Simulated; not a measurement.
**BaF2 (fluorite): gap against strain (xy shear, engineering strain (angle))**

BaF2 in the fluorite structure, relaxed with r2SCAN in a plane-wave code, then strained (xy shear, engineering strain (angle); angles, axes as in the cell below) with the atoms relaxed again within the symmetry that is left. The symmetry is Fm-3m (No. 225, cubic); a = 6.194 Å in the conventional setting, 19.81 Å³ an atom. Ba is surrounded by 8 F at 2.68 Å; F is surrounded by 4 Ba at 2.68 Å. Spin-unpolarised throughout; all numbers are computed.

```
Ba F
1.0
     0.00000    3.09716    3.09716
     3.09716    0.00000    3.09716
     3.09716    3.09716    0.00000
Ba F
1 2
Direct
  0.00000 0.00000 0.00000
  0.25000 0.25000 0.25000
  0.75000 0.75000 0.75000
```

Gaps are the least over each mesh (PBE 8×8×8, r2SCAN 8×8×8, HSE06 6×6×6 when unstrained) and the special points, which keep their unstrained names; stress is the change from the unstrained cell, compression positive.

| strain (%) | gap, PBE (eV) | gap, r2SCAN (eV) | gap, HSE06 (eV) | edges, HSE06 | xy stress, r2SCAN (GPa) | energy rise, r2SCAN (meV/atom) |
| --- | --- | --- | --- | --- | --- | --- |
| -2.68 | 6.832 | 7.404 | 8.756 | Γ–K (0.61) → Γ | +0.70 | 1.2 |
| -1.0 | 6.837 | 7.409 | 8.762 | Γ–K (0.61) → Γ | +0.26 | 0.2 |
| 0.0 | 6.840 | 7.412 | 8.765 | Γ–K (0.61) → Γ | 0.00 | 0.0 |
| +5.0 | 6.824 | 7.397 | 8.747 | Γ–K (0.58) → Γ | -1.32 | 4.1 |

Spin-orbit coupling is left out.

Where an edge lies off the special points, it is a point of the mesh or the k point where a search put PBE's edge or least direct gap, reused for the other functionals, whose own edges may lie a little apart.

The meshes of the hybrids are coarse, so their gaps aren't converged to the digits shown.

Wall times with 3 atoms in the input: PBE single point (4 runs), 1.5 to 3 s each; r2SCAN single point (4 runs), 2.9 to 7.3 s each; HSE06 single point (4 runs), 52 to 98 s each. They ran on 4 threads of various AMD EPYC and Arm Neoverse processors (where recorded). Launch command of the longest: `dft run input.yaml --threads 4 --pin off --max-ram 3686MiB --backend cpu --events-out ev --progress --plain --runs-dir out`. The times give a sense of scale, and aren't a controlled comparison. Some hosts were shared, and the program was a development build.
